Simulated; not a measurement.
Ribbons are cut from the relaxed GaAs monolayer (P3m1, bond 2.41 Å, gap on the mesh 1.11 eV); N counts dimer lines (armchair) or zigzag chains, and the edge energy is per length, the mean of both edges over the sheet.

Computed with DFT PBE, scalar-relativistic, plane waves, PAW.

Settings: cutoff 420 eV, Γ-centred mesh 1×1×5 on the computed 10-atom cell, Gaussian smearing of 0.05 eV; no spin polarisation.

Start (armchair, N = 5):

```xyz
10
Lattice="17.1000 0.0000 0.0000 0.0000 9.9000 0.0000 0.0000 0.0000 7.0041" Properties=species:S:1:pos:R:3 pbc="T T T"
Ga   12.5938    4.6605    2.3347
Ga    8.5500    4.6605    2.3347
Ga   10.5719    4.6605    5.8367
Ga    4.5062    4.6605    2.3347
Ga    6.5281    4.6605    5.8367
As   10.5719    5.2395    1.1673
As   12.5938    5.2395    4.6694
As    6.5281    5.2395    1.1673
As    8.5500    5.2395    4.6694
As    4.5062    5.2395    4.6694
```

Task: Give the relaxed structure and its energy.

Result: The free energy falls by 271 meV/atom. It ends far from its start (an atom moved by over half a bond, or the period changed much).

- edge energy (eV/Å): 0.104
- period (Å): 6.595
- gap on the mesh (eV): 1.41
- highest filled level or Fermi level under vacuum (eV): 5.26

Relaxed structure:
```
CELL_PARAMETERS angstrom
17.10000 0.00000 0.00000
0.00000 9.90000 0.00000
0.00000 0.00000 6.59519
ATOMIC_POSITIONS crystal
Ga 0.66552 0.44291 0.38827
Ga 0.50000 0.59149 0.30714
Ga 0.60611 0.49653 0.80181
Ga 0.33448 0.44291 0.38827
Ga 0.39389 0.49653 0.80181
As 0.62661 0.60203 0.13802
As 0.70313 0.34256 0.68386
As 0.37339 0.60203 0.13802
As 0.50000 0.64046 0.66895
As 0.29687 0.34256 0.68386
```

The gap is read on a mesh, which can miss the band edges, so it can be too wide.

Edges run without spin may have a lower magnetic state.

It took 2.9 min on 4 threads of AMD EPYC 7R43 64-Core Processor (Zen 3), on a shared host, peak memory 1.8 GiB.